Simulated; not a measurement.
All numbers below come from DFT PBE, scalar-relativistic, plane waves, PAW. All cells share a 420 eV cutoff and Γ-centred k meshes spaced about 0.3 Å⁻¹ or finer (0.25 for metals, 2π included). No spin polarisation.

All energies are static (0 K, no zero-point motion).

Two forms of ZrNb₂N₃ were relaxed alike.

A.

```
Zr Nb N
1.0
    -1.58276    1.58276    6.75713
     1.58276   -1.58276    6.75713
     1.58276    1.58276   -6.75713
Zr Nb N
1 2 3
Direct
  0.00000 0.00000 0.00000
  0.32557 0.32557 0.00000
  0.67443 0.67443 0.00000
  0.83544 0.83544 0.00000
  0.16456 0.16456 0.00000
  0.50000 0.50000 0.00000
```

B.

```
Zr Nb N
1.0
     3.16981    0.00000    0.00000
    -1.58491    2.74514    0.00000
     0.00000    0.00000    7.72967
Zr Nb N
1 2 3
Direct
  0.00000 0.00000 0.00000
  0.66667 0.33333 0.33673
  0.33333 0.66667 0.66327
  0.00000 0.00000 0.50000
  0.66667 0.33333 0.82603
  0.33333 0.66667 0.17397
```

Question: Which placement of the atoms is lower in energy, and by how much?

Answer: They are level within the accuracy (under 1 meV/atom apart). The two share one framework of sites and differ in which element sits where. A has Zr and Nb ordered on rock salt sites, space group I4/mmm (No. 139), 11.3 Å³/atom and no gap on its mesh; B has Zr and Nb ordered on rock salt sites, space group P-3m1 (No. 164), 11.2 Å³/atom and no gap. Counting N atoms around Nb and Zr (those within 1.25 times the shortest such distance or 1.15 times the sum of covalent radii, 1.27 where that leaves under three), A and B both have Zr 6, Nb 6. In A, Zr has 6 N at 2.22–2.24 Å, 4 Zr at 3.17 Å and 8 Nb at 3.25 Å; around Nb lie 6 N at 2.18–2.36 Å, 8 Nb at 3.03–3.17 Å and 4 Zr at 3.25 Å; N on a site of symmetry 4mm has 5 Nb at 2.18–2.24 Å and 1 Zr at 2.22 Å; 1 more site not described. In B, Zr has 6 N at 2.27 Å, 6 Zr at 3.17 Å and 6 Nb at 3.18 Å; around Nb lie 6 N at 2.22 Å, 9 Nb at 3.12–3.17 Å and 3 Zr at 3.18 Å; N on a site of symmetry -3m is surrounded by 6 Nb at 2.22 Å; 1 more site not described. Both come from trial cells of a structure search, whose lowest cell (P2_1/m, 11.2 Å³/atom) lies 18 meV/atom below the lower of the two.

For metals, differences of a few meV/atom aren't resolved. With atoms moved at random, B (by 18 meV/atom) fell into a lower structure. A had no clear such test and can be a saddle point.

Wall time of the runs, where recorded: PBE cell relaxation (3 runs, 6 to 12 atoms), 35 s to 2.7 min each on one thread; PBE phonon run, 4.1 min on 3 threads. They ran on Intel Xeon 6975P-C (Granite Rapids). Launch command of the longest: `dft run input.yaml --threads 3 --pin off --max-ram 7680MiB --backend cpu --events-out ev --progress --plain --runs-dir out`. Each time covers all that its run computed. The hosts were shared, so the times are rough. The program was a development build.
